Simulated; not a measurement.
**EuI2: what a change of basis.ecutrho_ratio, basis.ecutwfc, basis.xc_grid does**

All numbers are calculated (PBEsol+U (Eu 6 eV), collinear spin, no spin-orbit coupling; PAW set soft_2, 420 eV, k-mesh 4×4×4), not measured. These are the settings of the reference run.

Cell:

```cif
data_structure
_symmetry_space_group_name_H-M 'P 1'
_symmetry_Int_Tables_number 1
_cell_length_a 7.5224
_cell_length_b 8.1406
_cell_length_c 7.8125
_cell_angle_alpha 90.000
_cell_angle_beta 98.442
_cell_angle_gamma 90.000
_cell_volume 473.23
loop_
_atom_site_label
_atom_site_type_symbol
_atom_site_fract_x
_atom_site_fract_y
_atom_site_fract_z
_atom_site_occupancy
Eu1 Eu 0.28844 0.05433 0.19288 1
Eu2 Eu 0.71156 0.55433 0.30712 1
Eu3 Eu 0.71156 0.94567 0.80712 1
Eu4 Eu 0.28844 0.44567 0.69288 1
I1 I 0.09694 0.38931 0.28967 1
I2 I 0.90306 0.88931 0.21033 1
I3 I 0.90306 0.61069 0.71033 1
I4 I 0.09694 0.11069 0.78967 1
I5 I 0.42226 0.77175 0.49504 1
I6 I 0.57774 0.27175 0.00496 1
I7 I 0.57774 0.22825 0.50496 1
I8 I 0.42226 0.72825 0.99504 1
```

The reference run of this cell is solved again as a single point with these keys changed:

| key | reference run | changed run |
| --- | --- | --- |
| basis.ecutrho_ratio | not typed | 12 |
| basis.ecutwfc | 420 | 51.4 Ry |
| basis.xc_grid | not typed | 3 |

**Question.** How does the changed run end?

**Answer.** 

```
                                    quantity  reference run  changed run
energy, changed less reference (meV an atom)              0         -2.8
                              pressure (GPa)            0.0          0.0
                        largest force (eV/Å)           0.00         0.00
                        gap on the mesh (eV)           3.05         3.06
                     moment of the cell (μB)          28.00        28.00
```

The energy moves by 2.8 meV an atom (0.03 eV for the cell). It took 13 iterations.

Caveats: the reference run: open f or d shells may hold a state above the lowest; a single point, atoms not relaxed again; semilocal functionals make gaps too small and can close them.

Time and hardware: of two timed runs behind this (inputs of 12 atoms), the shorter needed 2.8 min of wall time and the longer 9.7 min, on 8 threads of Arm Neoverse V2. Of these: PBEsol+U cell relaxation, 9.7 min. Launch command: `dft run input.yaml --threads 8 --pin off --max-ram 14336MiB --backend cpu --events-out ev --progress --plain --runs-dir out`. The hosts were shared with other jobs. The program was a development build.
